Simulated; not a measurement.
TiSSe as a Janus 2H monolayer, relaxed with r2SCAN in a PAW code. The sheet's in-plane cell has a = 3.422 Å, b = 3.422 Å (γ = 120.0°), and its outermost atoms lie 3.09 Å apart along the normal. Around Ti lie 3 S at 2.43 Å and 3 Se at 2.59 Å; around S lie 3 Ti at 2.43 Å; around Se lie 3 Ti at 2.59 Å.

The axes x, y and z are those of this cell:
```
Ti S Se
1.0
     3.42235    0.00000    0.00000
    -1.71117    2.96384    0.00000
     0.00000    0.00000   30.78627
Ti S Se
1 1 1
Direct
  0.33333 0.66667 0.29517
  0.66667 0.33333 0.34107
  0.66667 0.33333 0.24077
```
The sheet repeats along a and b alone.

Unstrained: PBE gives an indirect gap of 0.640 eV, from Γ to Γ–M (0.81 of the way from Γ); the least direct gap is 1.020 eV at Γ–M (0.90 of the way from Γ). r2SCAN gives an indirect gap of 0.934 eV, from Γ to Γ–M (0.81 of the way from Γ); the least direct gap is 1.304 eV at Γ–K (0.50 of the way from Γ). The HSE06 gap is indirect, 1.475 eV (Γ to Γ–M (0.90 of the way from Γ)), below the direct gap of 1.902 eV at M. Meshes: PBE 12×12×1, r2SCAN 12×12×1, HSE06 6×6×1. Strains are changes of length per length, and xy shears are angles. After each strain the atoms were relaxed again with r2SCAN within the symmetry that the strain leaves, so tilts or polar shifts that break it weren't tested; points keep the names that they have in the unstrained zone. (Calculated; spin-unpolarised; the phase may be known or hypothetical.)

Question: Apply in-plane biaxial -4.0 %. How far does the gap move, against the unstrained cell?

Answer: PBE: the gap goes from 0.640 to 0.271 eV (-0.369 eV). r2SCAN: the gap goes from 0.934 to 0.540 eV (-0.394 eV). HSE06: the gap goes from 1.475 to 1.009 eV (-0.466 eV). The r2SCAN energy rises by 43.4 meV an atom.

Question: Apply in-plane biaxial -1.5 %. How far does the gap move, against the unstrained cell?

Answer: PBE: the gap goes from 0.640 to 0.513 eV (-0.127 eV); with r2SCAN the top three valence levels at Γ, grouped 2+1 from the top over 589 meV, become 2+1 over 852 meV. r2SCAN: the gap goes from 0.934 to 0.799 eV (-0.135 eV). HSE06: the gap goes from 1.475 to 1.314 eV (-0.161 eV). The r2SCAN energy rises by 5.8 meV an atom.

Question: Apply xy shear, engineering strain (angle) +5.0 %. How far does the gap move, against the unstrained cell?

Answer: PBE: the gap goes from 0.640 to 0.418 eV (-0.222 eV); the edges go from Γ → Γ–M (0.81) to Γ → (0.419, -0.008, 0); with r2SCAN the top three valence levels at Γ, grouped 2+1 from the top over 589 meV, become 1+1+1 over 765 meV. r2SCAN: the gap goes from 0.934 to 0.701 eV (-0.233 eV); the edges go from Γ → Γ–M (0.81) to Γ → (0.419, -0.008, 0). The r2SCAN energy rises by 8.2 meV an atom.

Question: Estimate what in-plane biaxial -3.0 % does to the gap.

Answer: PBE: the gap goes from 0.640 to 0.373 eV (-0.267 eV). r2SCAN: the gap goes from 0.934 to 0.649 eV (-0.285 eV). HSE06: the gap goes from 1.475 to 1.136 eV (-0.339 eV). The r2SCAN energy rises by 23.9 meV an atom.

Spin-orbit coupling is left out.

Where an edge lies off the special points, it is a point of the mesh or the k point where a search put PBE's edge or least direct gap, reused for the other functionals, whose own edges may lie a little apart.

Coordinates of k points refer to the reciprocal vectors of the primitive cell of the runs.

The meshes of the hybrids are coarse, so their gaps aren't converged to the digits shown.

The splittings at Γ are without spin-orbit coupling, which regroups them where it is of like size or larger.

Wall-clock times with 3 atoms in the input: PBE single point (5 runs), 9.2 to 35 s each; r2SCAN single point (5 runs), 21 to 74 s each; HSE06 single point (4 runs), 4.4 to 4.9 min each. They ran on 4 threads of Intel Xeon at 2.5 GHz (Skylake/Cascade Lake). Launch command: `dft run input.yaml --threads 4 --pin off --max-ram 5529MiB --backend cpu --events-out ev --progress --plain --runs-dir out`. The times give a sense of scale, and aren't a controlled comparison. The hosts were shared, so the times are rough. The program was a development build.
